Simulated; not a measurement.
## TaSb: relaxation

The command:

```bash
dft run input.yaml --threads 2 --pin off --max-ram 2560MiB --backend cpu --events-out ev --progress --plain --runs-dir out
```

The input file (plane waves):

```yaml
crystal:
  lattice:
    - [3.59682646, -0.08012361, -0.11704923]
    - [-0.08012361, 3.69628942, -0.10046904]
    - [-0.11704923, -0.10046904, 3.53710372]
  atoms:
    - { symbol: Sb, position: [0.993143, 0.99948, 0.990336] }
    - { symbol: Ta, position: [0.497318, 0.496641, 0.541809] }
kpoints:
  mp_grid: { grid: [5, 5, 5], shift: [0.5, 0.0, 0.5] }
magnetization:
  spin_polarized: false
scf:
  occupations: { method: gaussian, width: 0.1315 }
  lower_state_search: "off"
hamiltonian:
  pseudopotentials: { kind: paw }
  xc: r2scan
basis:
  ecutwfc: 500
  fft_grid_basis: typed
relax:
  max_steps: 80
  cell: { p_target: 0.0 }
  f_tol: 0.03
output:
  forces: true
  stress: true
  eigenvalues: true
  bader: true
  populations: true
  elf: true
  write_potential: true
  volumetric_format: npy
  dos:
    e_range: [-12, 8]
    de: 0.05
    projected: { site_lists: { Sb: [Sb], Ta: [Ta] } }
checkpoint:
  read: saved_state
```

Origin of the cell: a known structure type with other elements, at an estimated volume, so it need not be a known compound.

The saved state is a converged single point of the same cell.

Steps («new basis» is an SCF on plane waves selected anew at the same cell):

```json
{"step": "1", "ΔF (meV/atom)": "0.0", "max force component (eV/Å)": "0.357", "P (GPa)": "-16.76", "volume (Å³)": "46.91", "SCF iterations": "5", "step was": "accepted"}
{"step": "2", "ΔF (meV/atom)": "-241.4", "max force component (eV/Å)": "0.319", "P (GPa)": "-6.58", "volume (Å³)": "41.62", "SCF iterations": "7", "step was": "accepted"}
{"step": "3", "ΔF (meV/atom)": "-304.0", "max force component (eV/Å)": "0.182", "P (GPa)": "3.51", "volume (Å³)": "38.47", "SCF iterations": "7", "step was": "accepted"}
{"step": "4", "ΔF (meV/atom)": "-313.6", "max force component (eV/Å)": "0.001", "P (GPa)": "0.06", "volume (Å³)": "39.24", "SCF iterations": "6", "step was": "accepted"}
{"step": "5", "ΔF (meV/atom)": "-313.9", "max force component (eV/Å)": "0.000", "P (GPa)": "0.00", "volume (Å³)": "39.26", "SCF iterations": "5", "step was": "accepted"}
{"step": "6", "ΔF (meV/atom)": "-314.0", "max force component (eV/Å)": "0.000", "P (GPa)": "0.00", "volume (Å³)": "39.26", "SCF iterations": "4", "step was": "accepted"}
{"step": "7", "ΔF (meV/atom)": "-313.2", "max force component (eV/Å)": "0.000", "P (GPa)": "-0.01", "volume (Å³)": "39.26", "SCF iterations": "7", "step was": "new basis"}
```

Before:

Space group P1 (No. 1); the run's cell has a = 3.600 Å, b = 3.699 Å, c = 3.540 Å, α = 93.14°, β = 93.72°, γ = 92.46°. Shortest distances: Sb–Ta 2.86 Å, Sb–Sb 3.54 Å, Ta–Ta 3.54 Å.

After:

Space group P4/mmm (No. 123); the run's cell has a = 3.390 Å, b = 3.417 Å, c = 3.389 Å, α = 90.02°, β = 90.00°, γ = 90.01°. Shortest distances: Sb–Ta 2.94 Å, Sb–Sb 3.39 Å, Ta–Ta 3.39 Å.

```yaml
crystal:
  lattice:
    - [3.38970, -0.00053, -0.00006]
    - [0.00007, 3.41745, -0.00015]
    - [-0.00010, -0.00092, 3.38876]
  atoms:
    - { symbol: Sb, position: [0.99523, 0.99806, 0.01607] }
    - { symbol: Ta, position: [0.49523, 0.49806, 0.51607] }
```

- Free energy lowered by: 313.2 meV/atom
- Volume change: -16.32 %
- Final pressure: -0.01 GPa
- Relaxation steps listed: 7
- Formation energy (elements under the same functional, gases as molecules, uncorrected): 0.176 eV/atom

Caveats: no moments, though an odd count or open d shells may carry them; no spin-orbit coupling, though heavy elements are present; the k mesh is coarse if the cell is a metal.

The run took 31 s of wall time on 2 CPU thread(s) of a shared host, from a saved density.
